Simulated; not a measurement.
An input:

```yaml
crystal:
  lattice:
    - [14.0, 0.0, 0.0]
    - [0.0, 14.4, 0.0]
    - [0.0, 0.0, 14.8]
  atoms:
    - { symbol: Co, position: [0.5, 0.5, 0.5], spin: 5.0 }
  symmetry: { detect: false, time_reversal: true }
hamiltonian:
  xc: rpbe
  pseudopotentials:
    kind: paw
    paw:
      Co: "pseudopotentials/Co.paw"
basis:
  ecutwfc: 420
  fft_grid_basis: typed
kpoints:
  mp_grid: { grid: [1, 1, 1], shift: [0, 0, 0] }
magnetization:
  spin_polarized: true
scf:
  occupations: { method: fermi_dirac, width: 0.01 }
```

and its output:

```
Warning: where an SCF of this run starts from atoms to list the orders of its open shells, Co (site 0, from 0) starts with 3.00 μB on its 3d shell, in the place of the 5.00 μB that the deck gives it: its open shells can hold no more by Hund's first rule. To start from spheres of the given moment, type scf.initial_density.shell_occupations: []
Engine: dft, aarch64-unknown-linux-gnu
Pseudopotentials: kind: paw
Pseudopotential: Co, paw, valence charge 17, recommended cutoff 420 eV (normal) 
Functional definition: RPBE
  parameter kappa = 0.804
  parameter beta = 0.06672455060314922
  exchange = rpbe_x(kappa = kappa, mu = beta*pi^2/3)
  correlation = pbe_c(beta = beta)
Crystal: 1 atoms, lattice volume = 2983.680 Å³
Basis set: ecut = 420 eV, 58327 PW (Γ)
Bands: 15, of which v1, the nominal top of the filled ones, is band 9 counted from 1 (8 counted from 0)
Symmetry: 1 space group operations
k-points: 1
Non-local potential: Co, projectors of the file, l = 0: 3, l = 1: 2, l = 2: 3, l = 3: 1
PAW form: soft (Blöchl's): semilocal exchange-correlation on the pseudo side does not see the compensation charge
PAW frozen core: Co, regenerated for the run's functional, and the local potential with it (the file was generated under x = pbe(κ = 0.804, μ = 0.2195149727645171), c = pbe(β = 0.06672455060314922))
PAW one-centre angular grid: Co, 590 points (default); XC on 64 Gauss nodes
Initial density: superposition of atomic densities (neutral atoms: chi_scale 0, normalization atom)
Starting moments: Σ|m| = 5 μB on 1 of 1 site
Initial wavefunctions: pseudopotential atomic-orbital guess
Functional: x = rpbe, c = pbe(β = 0.06672455060314922)
SCF iter   1: F=—  HF=-5125.450913 eV  |F-HF|=—  |Δ(HF+E_count)|=         —  Δρ=8.19e-3 (↑1.95e-3 ↓8.19e-3)  dr2=2.29e0  dr2_m=2.72e-1  M=3.000 μB ∫|m|=3.013 μB  β_m=0.30  ethr=3.10e-3  ⟨swp⟩=11.0  Hψ=246  notcnv=0
Mixer restart at iter 1: flushing history
SCF iter   2: F=—  HF=-5125.865782 eV  |F-HF|=—  |Δ(HF+E_count)|=   4.15e-1  Δρ=2.34e-3 (↑2.34e-3 ↓9.36e-4)  dr2=9.20e-2  dr2_m=2.13e-2  M=3.000 μB ∫|m|=3.017 μB  β_m=0.28  ethr=3.10e-3  ⟨swp⟩=3.0  Hψ=82  notcnv=0  defer=2
SCF iter   3: F=—  HF=-5127.003401 eV  |F-HF|=—  |Δ(HF+E_count)|=         —  Δρ=6.48e-3 (↑9.40e-4 ↓6.48e-3)  dr2=2.06e-1  dr2_m=2.84e-1  M=3.000 μB ∫|m|=3.052 μB  β_m=1.00  ethr=5.41e-4  ⟨swp⟩=2.0  Hψ=58  notcnv=0  defer=2  κ⁻¹=1.0e0(r=1)
SCF iter   4: F=—  HF=-5126.474278 eV  |F-HF|=—  |Δ(HF+E_count)|=   5.29e-1  Δρ=3.87e-3 (↑4.29e-4 ↓3.87e-3)  dr2=3.49e-1  dr2_m=8.45e-2  M=3.000 μB ∫|m|=3.045 μB  β_m=0.28  ethr=2.94e-4  ⟨swp⟩=2.5  Hψ=64  notcnv=0  defer=2
SCF iter   5: F=—  HF=-5126.514676 eV  |F-HF|=—  |Δ(HF+E_count)|=   4.04e-2  Δρ=1.90e-3 (↑7.28e-4 ↓1.90e-3)  dr2=4.43e-2  dr2_m=4.27e-2  M=3.000 μB ∫|m|=3.045 μB  β_m=0.64  ethr=2.94e-4  ⟨swp⟩=3.0  Hψ=89  notcnv=0  defer=2
SCF iter   6: F=—  HF=-5126.588959 eV  |F-HF|=—  |Δ(HF+E_count)|=   7.43e-2  Δρ=2.27e-3 (↑1.97e-4 ↓2.27e-3)  dr2=1.03e-1  dr2_m=4.13e-2  M=3.000 μB ∫|m|=3.051 μB  β_m=0.62  ethr=2.61e-4  ⟨swp⟩=4.0  Hψ=53  notcnv=0  defer=2
SCF iter   7: F=-5126.600110 eV  HF=-5126.661444 eV  |F-HF|=6.13e-2  |Δ(HF+E_count)|=   7.25e-2  Δρ=1.21e-3 (↑1.21e-3 ↓7.38e-4)  dr2=6.30e-2  dr2_m=2.42e-3  M=3.000 μB ∫|m|=3.072 μB  β_m=0.44  ethr=2.61e-4  ⟨swp⟩=4.0  Hψ=79  notcnv=0  defer=2
SCF iter   8: F=-5126.645273 eV  HF=-5126.628780 eV  |F-HF|=1.65e-2  |Δ(HF+E_count)|=   3.27e-2  Δρ=1.34e-3 (↑2.26e-4 ↓1.34e-3)  dr2=7.20e-2  dr2_m=9.78e-3  M=3.000 μB ∫|m|=3.068 μB  β_m=0.81  ethr=2.61e-4  ⟨swp⟩=3.5  Hψ=70  notcnv=0  defer=2
SCF iter   9: F=-5126.644753 eV  HF=-5126.653449 eV  |F-HF|=8.70e-3  |Δ(HF+E_count)|=   2.47e-2  Δρ=1.14e-3 (↑1.51e-4 ↓1.14e-3)  dr2=4.25e-2  dr2_m=7.47e-3  M=3.000 μB ∫|m|=3.060 μB  β_m=0.91  ethr=2.61e-4  ⟨swp⟩=3.0  Hψ=55  notcnv=0  defer=2
SCF iter  10: F=-5126.651078 eV  HF=-5126.654740 eV  |F-HF|=3.66e-3  |Δ(HF+E_count)|=   1.29e-3  Δρ=7.41e-4 (↑2.42e-5 ↓7.41e-4)  dr2=1.44e-2  dr2_m=3.58e-3  M=3.000 μB ∫|m|=3.050 μB  β_m=0.84  ethr=2.50e-4  ⟨swp⟩=4.5  Hψ=77  notcnv=0  defer=2
SCF iter  11: F=-5126.657605 eV  HF=-5126.657624 eV  |F-HF|=1.99e-5  |Δ(HF+E_count)|=   2.88e-3  Δρ=8.06e-5 (↑8.59e-6 ↓8.06e-5)  dr2=1.43e-4  dr2_m=4.70e-5  M=3.000 μB ∫|m|=3.052 μB  β_m=0.86  ethr=8.50e-5  ⟨swp⟩=3.5  Hψ=68  notcnv=0  defer=2
SCF iter  12: F=-5126.657637 eV  HF=-5126.657684 eV  |F-HF|=4.72e-5  |Δ(HF+E_count)|=   5.99e-5  Δρ=8.17e-5 (↑8.32e-6 ↓8.17e-5)  dr2=2.17e-4  dr2_m=4.26e-5  M=3.000 μB ∫|m|=3.052 μB  β_m=0.86  ethr=8.38e-7  ⟨swp⟩=2.5  Hψ=54  notcnv=0  defer=2
SCF iter  13: F=-5126.657698 eV  HF=-5126.657701 eV  |F-HF|=2.86e-6  |Δ(HF+E_count)|=   1.66e-5  Δρ=3.01e-5 (↑1.65e-6 ↓3.01e-5)  dr2=2.98e-5  dr2_m=6.08e-6  M=3.000 μB ∫|m|=3.051 μB  β_m=0.93  ethr=8.38e-7  ⟨swp⟩=2.0  Hψ=41  notcnv=0  defer=2
SCF iter  14: F=-5126.657704 eV  HF=-5126.657706 eV  |F-HF|=1.44e-6  |Δ(HF+E_count)|=   4.84e-6  Δρ=1.77e-5 (↑6.84e-7 ↓1.77e-5)  dr2=6.89e-6  dr2_m=2.03e-6  M=3.000 μB ∫|m|=3.051 μB  β_m=0.96  ethr=1.75e-7  ⟨swp⟩=2.5  Hψ=40  notcnv=0  defer=2
SCF iter  15: F=-5126.657709 eV  HF=-5126.657710 eV  |F-HF|=1.64e-7  |Δ(HF+E_count)|=   3.80e-6  Δρ=1.90e-6 (↑9.78e-7 ↓1.90e-6)  dr2=2.22e-7  dr2_m=1.30e-8  M=3.000 μB ∫|m|=3.051 μB  β_m=0.86  ethr=4.05e-8  ⟨swp⟩=2.5  Hψ=49  notcnv=0  defer=2
SCF iter  16: F=-5126.657709 eV  HF=-5126.657709 eV  |F-HF|=4.78e-8  |Δ(HF+E_count)|=   1.31e-7  Δρ=2.71e-6 (↑3.73e-7 ↓2.71e-6)  dr2=1.80e-7  dr2_m=5.29e-8  M=3.000 μB ∫|m|=3.051 μB  β_m=0.86  ethr=1.31e-9  ⟨swp⟩=2.5  Hψ=50  notcnv=0  defer=2
SCF iter  17: F=-5126.657709 eV  HF=-5126.657709 eV  |F-HF|=1.47e-9  |Δ(HF+E_count)|=   7.42e-8  Δρ=8.35e-7 (↑9.62e-8 ↓8.35e-7)  dr2=1.32e-8  dr2_m=5.17e-9  M=3.000 μB ∫|m|=3.051 μB  β_m=0.93  ethr=1.06e-9  ⟨swp⟩=2.0  Hψ=39  notcnv=0  defer=2
SCF iter  18: F=-5126.657709 eV  HF=-5126.657709 eV  |F-HF|=5.46e-9  |Δ(HF+E_count)|=   1.09e-8  Δρ=5.64e-7 (↑6.00e-8 ↓5.64e-7)  dr2=7.40e-9  dr2_m=1.88e-9  M=3.000 μB ∫|m|=3.051 μB  ethr=7.78e-11  ⟨swp⟩=1.0  Hψ=86  notcnv=0
SCF 1 converged in 18 iterations: F = -5126.657709 eV  dr2 = 7.40e-9
iteration 18: the least curvature of the free energy that was read at this close is 0.001 (0.051 in the run's own bands): near zero (its residual is 0.004), and the free energy falls along no way that was tried (none was if the reading's last walks met no value under 0.05)
at 1 of the mixer's solves, the last at iteration 6, it left a direction of its history that read negative out of its fit and stepped the other way along it
SCF converged after 18 iterations
Magnetization: 3.0000 μB (10.0000 up, 7.0000 down)
Absolute magnetization: 3.0507 μB (∫|ρ↑−ρ↓|, with the PAW one-centre terms)
Spin contamination: 0.0050 ħ² per cell (⟨S²⟩ above its minimum at these occupations)
Per-site moments (μB) at R_I (Å): [(3.0000013033004884, 5.775)]
Free energy (F): -5126.657709 eV
Harris-Foulkes:  -5126.657709 eV  (|F-HF|=5.46e-9)
Internal energy: -5126.657709 eV  (E = F + TS)
E sigma→0 (E₀):  -5126.657709 eV
Entropy (-TS):   -0.000000 eV (-0.000 meV/atom)
Fermi energy:    -3.979635 eV
--- Per-component energies (eV) ---
  E_band       = -617.734385
  E_kinetic    = 446.933438
  E_local      = -7068.621527  (includes V_loc(G=0)·N_el)
  E_nonlocal   = 470.543218
  E_hartree    = 3118.900438
  E_xc         = -152.622338
  E_vxc        = -195.527268  (∫ρ·V_xc dr)
  E_paw        = -1531.981499  (= ΣΔE_a)
  E_vpaw       = -508.854956  (= ΣTr[D̂ρ^β])
  E_aug_tail   = 0.000095  (compensation charges beyond the density's cutoff)
  E_ewald      = -409.763215
  E_core_change = -0.046320  (= ΣΔE_core)
  E_smearing   = -0.000000  (= −TS)
  E_closure    = 0.000000  (closes the sum)
  Σ components = -5126.657709   (vs F -5126.657709, Δ=0.00e0)
--- Band table (eV) ---
  k-point 0 ↑: bands = ["-99.9765", "-63.2969", "-63.2176", "-63.2176", "-6.7570", "-6.7569", "-6.0498", "-5.7001", "-5.7001", "-4.8875", "-1.1353", "-1.1340", "-0.8857", "-0.1529", "0.5574"]
  k-point 0 ↓: bands = ["-97.3525", "-60.6696", "-60.6695", "-60.5859", "-4.3864", "-4.3863", "-4.1242", "-3.8350", "-3.0428", "-3.0428", "-0.6767", "-0.4928", "-0.4887", "-0.0574", "0.6005"]
```

Launched by

```sh
dft run input.yaml --threads 4 --pin off --max-ram 8192MiB --backend cpu --events-out ev --progress --plain --runs-dir out
```

On 4 threads of Arm Neoverse V2 (shared host) this took about 25 s of wall time and 97 s of CPU time, with 1.6 GiB at the peak.
